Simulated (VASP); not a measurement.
Set up this calculation in VASP 6.6.1, as the native input.

```
Task                   : relaxation of the atoms
Functional             : PBE
Potentials or basis    : VASP PAW PBE potentials, release 64 (V_sv, N)
Cutoff                 : 520 eV
k mesh                 : 13 × 13 × 1
Occupations            : methfessel-paxton, width 0.1 eV
Spin                   : no spin polarisation
Dipole correction      : yes
Further INCAR settings : ALGO = Normal; EDIFF = 1e-06; IBRION = 2; EDIFFG = -0.01; NSW = 90
```

The structure of VN lies in POSCAR:

```
VN
1.0
    2.9124880100      0.0000000000      0.0000000000
    0.0000000000      2.9124880100      0.0000000000
    0.0000000000      0.0000000000     30.4755200000
V N
9 9
Direct
    0.0000000000      0.0000000000      0.2296925500
    0.5000000000      0.5000000000      0.2972694100
    0.0000000000      0.0000000000      0.3648462800
    0.5000000000      0.5000000000      0.4324231400
    0.0000000000      0.0000000000      0.5000000000
    0.5000000000      0.5000000000      0.5675768600
    0.0000000000      0.0000000000      0.6351537200
    0.5000000000      0.5000000000      0.7027305900
    0.0000000000      0.0000000000      0.7703074500
    0.5000000000      0.5000000000      0.2296925500
    0.0000000000      0.0000000000      0.2972694100
    0.5000000000      0.5000000000      0.3648462800
    0.0000000000      0.0000000000      0.4324231400
    0.5000000000      0.5000000000      0.5000000000
    0.0000000000      0.0000000000      0.5675768600
    0.5000000000      0.5000000000      0.6351537200
    0.0000000000      0.0000000000      0.7027305900
    0.5000000000      0.5000000000      0.7703074500
```

The cell was built by a generator and needn't be a form met in nature.

One way to write it, as run:

INCAR

```
PREC = Accurate ; ENCUT = 520
EDIFF = 1E-6 ; ISMEAR = 1
SIGMA = 0.1 ; LREAL = False
LASPH = True ; NELM = 120
ALGO = Normal ; ISIF = 2
LWAVE = False ; LCHARG = False
LDIPOL = True ; IDIPOL = 3
DIPOL = 0.5 0.5 0.500 ; GGA = PE
IBRION = 2 ; NSW = 90
EDIFFG = -0.01 ; KPAR = 4
```

KPOINTS

```
Automatic mesh
0
Gamma
  13 13 1
```

Potentials or basis: VASP PAW PBE potentials, release 64 (V_sv, N).

The run is started by

```console
$ cat potpaw_PBE.64/V_sv/POTCAR potpaw_PBE.64/N/POTCAR > POTCAR
$ mpirun -np 4 vasp_std > vasp.out
```

It gave:

```
Energy gained by relaxing    : 40.4 meV/atom
Ionic steps                  : 14
Largest force after relaxing : 0.009 eV/Å
Band gap on the k mesh       : none (metal or under the smearing width)
```

Caveat: the run has no spin polarisation.

Wall time 47 min on 4 MPI ranks on AMD EPYC 9R14 (Zen 4), with other jobs on the host, peak memory 0.7 GiB a rank.
